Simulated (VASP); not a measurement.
# C₄H₈: convergence, nudged elastic band

C₄H₈, molecule in box, 12 atoms in the cell. PBE, nudged elastic band; PAW potentials C, H (PBE set). VASP 6.6.1.

Wanted: barrier within 0.02 eV.

Path: methyl rotation in isobutene.

The series start from Moving images: 3; Force threshold EDIFFG (eV/Å): -0.05; Optimiser of the band: quasi-Newton, POTIM 0.3; Spring constant SPRING: -5; First guess of the path: IDPP. Each series keeps the choices made before it, and each single choice may use up half of a tolerance. Times cover all steps of a run.

## Moving images

| Moving images | Barrier (eV) |
|---|---|
| 1 | 0.090 |
| 3 | 0.090 |
| 5 | 0.090 |
| 7 (reference) | 0.090 |

Chosen: 1, the loosest value from which every tighter one stays within half of the tolerance.

## Force threshold EDIFFG (eV/Å)

| Force threshold EDIFFG (eV/Å) | Barrier (eV) | Time (s) |
|---|---|---|
| -0.3 | 0.100 | 93 |
| -0.1 | 0.091 | 118 |
| -0.05 | 0.090 | 122 |
| -0.02 (reference) | 0.090 | 135 |

Chosen: -0.1.

## Optimiser of the band

| Optimiser of the band | Barrier (eV) |
|---|---|
| quasi-Newton, POTIM 0.3 | 0.091 |
| quasi-Newton, POTIM 0.5 | 0.090 |
| quasi-Newton, POTIM 0.3, 2 steps kept | 0.091 |
| velocity quench, POTIM 0.1 | 0.090 |
| damped dynamics, POTIM 0.2, SMASS 0.8 | no result |
| damped dynamics, POTIM 0.1, SMASS 2 (steepest descent) | 0.092 |

Chosen: damped dynamics, POTIM 0.1, SMASS 2 (steepest descent); it ran faster than the first row here, though the host's load varied.

## Spring constant SPRING

| Spring constant SPRING | Barrier (eV) | Time (s) |
|---|---|---|
| -5 | 0.092 | 112 |
| -1 | 0.092 | 111 |
| -15 | 0.092 | 113 |
| 0 | 0.092 | 112 |

Chosen: -5; no other choice that stays within half of the tolerance saves 30 % of the time.

## First guess of the path

| First guess of the path | Barrier (eV) | Time (s) |
|---|---|---|
| IDPP | 0.092 | 112 |
| linear | 0.092 | 110 |
| linear, without the guessed midpoint | no result | 2333 |

Chosen: IDPP.

## All choices together

| Input | Barrier (eV) |
|---|---|
| conjugate gradient (naive) | 0.089 |
| chosen settings | 0.092 |
| reference settings throughout | 0.089 |

The tolerance is met.

## The input

INCAR.step1:
```
PREC     = Normal         # precision mode
ENCUT    = 400            # plane-wave cutoff, eV
EDIFF    = 1E-6           # SCF threshold, eV
ISMEAR   = 0              # smearing method
SIGMA    = 0.01           # smearing width, eV
ISYM     = 0            
LREAL    = F              # projectors in reciprocal space
LASPH    = T              # aspherical terms in the spheres
NELM     = 100            # most SCF steps
ALGO     = Normal         # electronic algorithm
LWAVE    = F              # write WAVECAR
LCHARG   = F              # write CHGCAR
IBRION   = 2              # ionic algorithm
NSW      = 100            # ionic steps
ISIF     = 2              # what is computed and relaxed
EDIFFG   = -0.02          # ionic threshold
POTIM    = 0.5            # step
```

INCAR.step3, as INCAR.step1 but for:
```
- IBRION = 2
- ISIF = 2
- EDIFFG = -0.02
- POTIM = 0.5
+ IBRION = 3
+ POTIM = 0.1
+ EDIFFG = -0.1
+ SPRING = -5
+ IMAGES = 1
+ SMASS = 2
```

KPOINTS:
```
k-points
0
Gamma
  1 1 1
```

00/POSCAR:
```
H2C
1.0
    8.0000000000      0.0000000000      0.0000000000
    0.0000000000     11.5000000000      0.0000000000
    0.0000000000      0.0000000000     11.0000000000
C H
4 8
Direct
    0.4994176096      0.4999059227      0.6204469688
    0.4994183790      0.4999060940      0.4986395403
    0.4994217296      0.6106728341      0.4260635835
    0.4994217882      0.3891403950      0.4260632244
    0.4994246528      0.5809569982      0.6722280716
    0.4994246761      0.4188553962      0.6722285466
    0.4994249850      0.6877621866      0.4849455683
    0.6098740189      0.6150455791      0.3661588892
    0.3889717739      0.6150477944      0.3661580174
    0.4994249870      0.3120510210      0.4849454701
    0.3889715573      0.3847649525      0.3661578862
    0.6098744401      0.3847670407      0.3661588069
```

01/POSCAR:
```
H2C
1.0
    8.0000000000      0.0000000000      0.0000000000
    0.0000000000     11.5000000000      0.0000000000
    0.0000000000      0.0000000000     11.0000000000
C H
4 8
Direct
    0.4991300376      0.4999687837      0.6200608135
    0.4991300376      0.4999687837      0.4983136317
    0.4991300376      0.6106368707      0.4257326317
    0.4991300376      0.3893006968      0.4257326317
    0.4991300376      0.5803428707      0.6718428135
    0.4991300376      0.4195946968      0.6718428135
    0.4991300376      0.6871898272      0.4845703590
    0.6091564126      0.6150593924      0.3665699953
    0.3891036626      0.6150593924      0.3665699953
    0.3891339589      0.3362248227      0.4454454005
    0.5008699624      0.4079903618      0.3280531416
    0.6108963374      0.3375397157      0.4454603458
```

02/POSCAR:
```
H2C
1.0
    8.0000000000      0.0000000000      0.0000000000
    0.0000000000     11.5000000000      0.0000000000
    0.0000000000      0.0000000000     11.0000000000
C H
4 8
Direct
    0.4990533755      0.5001957998      0.6202676640
    0.4991705157      0.5000628763      0.4984949344
    0.4990899811      0.6107413780      0.4257430553
    0.4998500195      0.3889113678      0.4265133095
    0.4990616344      0.5812230647      0.6720369635
    0.4991579603      0.4191650426      0.6719880006
    0.4990966136      0.6879842400      0.4844766705
    0.6094652405      0.6152339857      0.3657871822
    0.3887456304      0.6152685956      0.3657503498
    0.3898189112      0.3836056690      0.3663445546
    0.6104832412      0.3843143204      0.3667963440
    0.5000774742      0.3121698746      0.4859955449
```

POSCAR.step1:
```
H2C
1.0
    8.0000000000      0.0000000000      0.0000000000
    0.0000000000     11.5000000000      0.0000000000
    0.0000000000      0.0000000000     11.0000000000
C H
4 8
Direct
    0.4994225498      0.4999063512      0.6201648584
    0.4994225498      0.4999063512      0.4984176766
    0.4994225498      0.6105744382      0.4258366766
    0.4994225498      0.3892382643      0.4258366766
    0.4994225498      0.5802804382      0.6719468584
    0.4994225498      0.4195322643      0.6719468584
    0.4994225498      0.6871273947      0.4846744038
    0.6094489248      0.6149969599      0.3666740402
    0.3893961748      0.6149969599      0.3666740402
    0.4994225498      0.3126853077      0.4846744038
    0.3893961748      0.3848157425      0.3666740402
    0.6094489248      0.3848157425      0.3666740402
```

POSCAR.step2:
```
H2C
1.0
    8.0000000000      0.0000000000      0.0000000000
    0.0000000000     11.5000000000      0.0000000000
    0.0000000000      0.0000000000     11.0000000000
C H
4 8
Direct
    0.4991300376      0.5000936488      0.6198527238
    0.4991300376      0.5000936488      0.4981055420
    0.4991300376      0.6107617357      0.4255245420
    0.4991300376      0.3894255618      0.4255245420
    0.4991300376      0.5804677357      0.6716347238
    0.4991300376      0.4197195618      0.6716347238
    0.4991300376      0.6873146923      0.4843622693
    0.6091564126      0.6151842575      0.3663619056
    0.3891036626      0.6151842575      0.3663619056
    0.3891339589      0.3833038525      0.3669873938
    0.6108963374      0.3838889543      0.3682185486
    0.5008699624      0.3134383081      0.4856257528
```

Commands (each step's output is kept before the next begins):
```
cat potpaw_PBE.64/C/POTCAR potpaw_PBE.64/H/POTCAR > POTCAR
cp INCAR.step1 INCAR
cp POSCAR.step1 POSCAR
mpirun -np 2 vasp_gam > vasp.out
cp POSCAR.step2 POSCAR
mpirun -np 2 vasp_gam > vasp.out
# 00 and 02 hold the relaxed ends; the images between are interpolated (pair-distance (IDPP), through a guessed midpoint)
cp INCAR.step3 INCAR
mpirun -np 1 vasp_gam > vasp.out
```

The naive input happens to agree within the tolerance here, in 196 s.

Limits: a single image in the middle can't show two humps with a dip between them, and says nothing of the springs.

The chosen input took VASP 6.6.1 112 s on 2 cores (Intel Xeon 6975P-C (Granite Rapids)), a shared host.
